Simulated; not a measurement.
An input:

```yaml
crystal:
  lattice:
    - [2.5478304, 0.0, 0.0]
    - [-1.2739152, 2.2064858509, 0.0]
    - [0.0, 0.0, 4.2437718786]
  atoms:
    - { symbol: C, position: [0.3333333333, 0.6666666667, 0.0628291463] }
    - { symbol: C, position: [0.6666666667, 0.3333333333, 0.5628291463] }
    - { symbol: C, position: [0.3333333333, 0.6666666667, 0.4371708537] }
    - { symbol: C, position: [0.6666666667, 0.3333333333, 0.9371708537] }
hamiltonian:
  xc: lda
  pseudopotentials:
    kind: paw
    paw:
      C: "pseudopotentials/C.paw"
basis:
  ecutwfc: 420
  fft_grid_basis: typed
kpoints:
  mp_grid: { grid: [13, 13, 7], shift: [0, 0, 0] }
magnetization:
  spin_polarized: false
scf:
  occupations: { method: fermi_dirac, width: 0.05 }
  lower_state_search: "off"
output:
  stress: true
  write_density: true
  write_potential: true
  elf: true
  volumetric_format: npy
```

Output

```
Warning: the record states the generating functional pbe (its physics header spells it `PBE`), which answers neither for hamiltonian.xc's functional nor for the lda family's — results may be inconsistent (PPs are generated against a specific XC)
Engine: dft, aarch64-unknown-linux-gnu
Pseudopotentials: kind: paw
Pseudopotential: C, paw, valence charge 4, recommended cutoff 420 eV (normal) 
Functional definition: SPW92
  exchange = slater_x
  correlation = pw_c
Crystal: 4 atoms, lattice volume = 23.857 Å³
Basis set: ecut = 420 eV, 465 PW (Γ)
Bands: 12, of which v1, the nominal top of the filled ones, is band 8 counted from 1 (7 counted from 0)
Symmetry: 24 space group operations
Space group: P63/mmc (ITA 194), of the structure as read, at distance tolerance 2.9e-5 Å
k-points: 84 of 1183
Non-local potential: C, projectors of the file, l = 0: 2, l = 1: 2, l = 2: 1
PAW form: soft (Blöchl's): semilocal exchange-correlation on the pseudo side does not see the compensation charge
PAW frozen core: C, regenerated for the run's functional, and the local potential with it (the file was generated under x = pbe(κ = 0.804, μ = 0.2195149727645171), c = pbe(β = 0.06672455060314922))
PAW one-centre angular grid: C, 110 points (default); XC on 64 Gauss nodes
Initial density: superposition of atomic densities (neutral atoms: chi_scale 0, normalization atom), corrected by the library's trained network
Initial wavefunctions: pseudopotential atomic-orbital guess
Functional: x = slater, c = lda
SCF iter   1: F=—  HF=-971.689102 eV  |F-HF|=—  |Δ(HF+E_count)|=         —  Δρ=7.25e-3  dr2=5.13e-3  ethr=1.77e-3  ⟨swp⟩=5.6  Hψ=5719  notcnv=0
SCF iter   2: F=—  HF=-971.687387 eV  |F-HF|=—  |Δ(HF+E_count)|=   1.71e-3  Δρ=3.39e-3  dr2=1.02e-3  ethr=3.20e-5  ⟨swp⟩=1.2  Hψ=1730  notcnv=0
SCF iter   3: F=—  HF=-971.687033 eV  |F-HF|=—  |Δ(HF+E_count)|=   3.55e-4  Δρ=1.47e-4  dr2=2.12e-6  ethr=6.39e-6  ⟨swp⟩=1.0  Hψ=1015  notcnv=0
SCF iter   4: F=—  HF=-971.687033 eV  |F-HF|=—  |Δ(HF+E_count)|=   7.94e-7  Δρ=2.29e-5  dr2=4.38e-8  ethr=1.32e-8  ⟨swp⟩=2.0  Hψ=1670  notcnv=0
iter 5 did not close the SCF: its close was put off for the readings that it lacked (scf_convergence_deferred on its scf_iter line)
SCF iter   5: F=-971.687033 eV  HF=-971.687033 eV  |F-HF|=1.87e-10  |Δ(HF+E_count)|=   4.24e-9  Δρ=5.72e-6  dr2=1.98e-9  ethr=2.74e-10  ⟨swp⟩=2.7  Hψ=1666  notcnv=0
SCF iter   6: F=-971.687033 eV  HF=-971.687033 eV  |F-HF|=1.36e-11  |Δ(HF+E_count)|=  2.39e-10  Δρ=3.41e-7  dr2=2.12e-11  ethr=1.24e-11  ⟨swp⟩=5.1  Hψ=4754  notcnv=0
SCF 1 converged in 6 iterations: F = -971.687033 eV  dr2 = 2.12e-11
SCF converged after 6 iterations
Free energy (F): -971.687033 eV
Harris-Foulkes:  -971.687033 eV  (|F-HF|=1.36e-11)
Internal energy: -971.687033 eV  (E = F + TS)
E sigma→0 (E₀):  -971.687033 eV
Fermi energy:    14.110279 eV
--- Per-component energies (eV) ---
  E_band       = 57.107525
  E_kinetic    = 362.135107
  E_local      = -257.669818  (includes V_loc(G=0)·N_el)
  E_nonlocal   = 109.585575
  E_hartree    = 55.350400
  E_xc         = -191.568770
  E_vxc        = -238.355587  (∫ρ·V_xc dr)
  E_paw        = -366.325420  (= ΣΔE_a)
  E_vpaw       = -29.288538  (= ΣTr[D̂ρ^β])
  E_aug_tail   = 0.000045  (compensation charges beyond the density's cutoff)
  E_ewald      = -683.445482
  E_core_change = 0.251330  (= ΣΔE_core)
  E_smearing   = -0.000000  (= −TS)
  E_closure    = 0.000000  (closes the sum)
  Σ components = -971.687033   (vs F -971.687033, Δ=0.00e0)
--- Stress (GPa, compression-positive) ---
      -31.107227       0.000000       0.000000
        0.000000     -31.107227       0.000000
        0.000000       0.000000     -31.618799
  P = ⅓ Tr σ = -31.2778 GPa (-312.778 kbar)
--- Band table (eV; the first three rows and the last of 84) ---
  k-point 0: bands = ["-8.5128", "-3.1599", "-0.6730", "9.5235", "9.5235", "11.9810", "12.4400", "12.4400", "17.2800", "17.2800", "17.5969", "20.1164"]
  k-point 1: bands = ["-8.3799", "-3.9998", "0.3917", "9.6262", "9.6262", "11.1086", "12.2133", "12.2133", "17.5308", "17.5308", "18.0803", "20.0994"]
  k-point 2: bands = ["-7.9823", "-5.2781", "2.3354", "9.1643", "9.9281", "9.9281", "11.6633", "11.6633", "18.1675", "18.1675", "18.9133", "20.0363"]
  k-point 83: bands = ["-1.2838", "-0.6768", "0.4743", "1.0629", "3.1709", "3.9720", "8.0570", "8.3457", "19.5394", "19.6063", "20.3183", "22.4632"]
```

Cost: the run behind this (4 atoms in its input) needed 0.88 s of wall time on 2 threads (processor not recorded). The program was a development build.
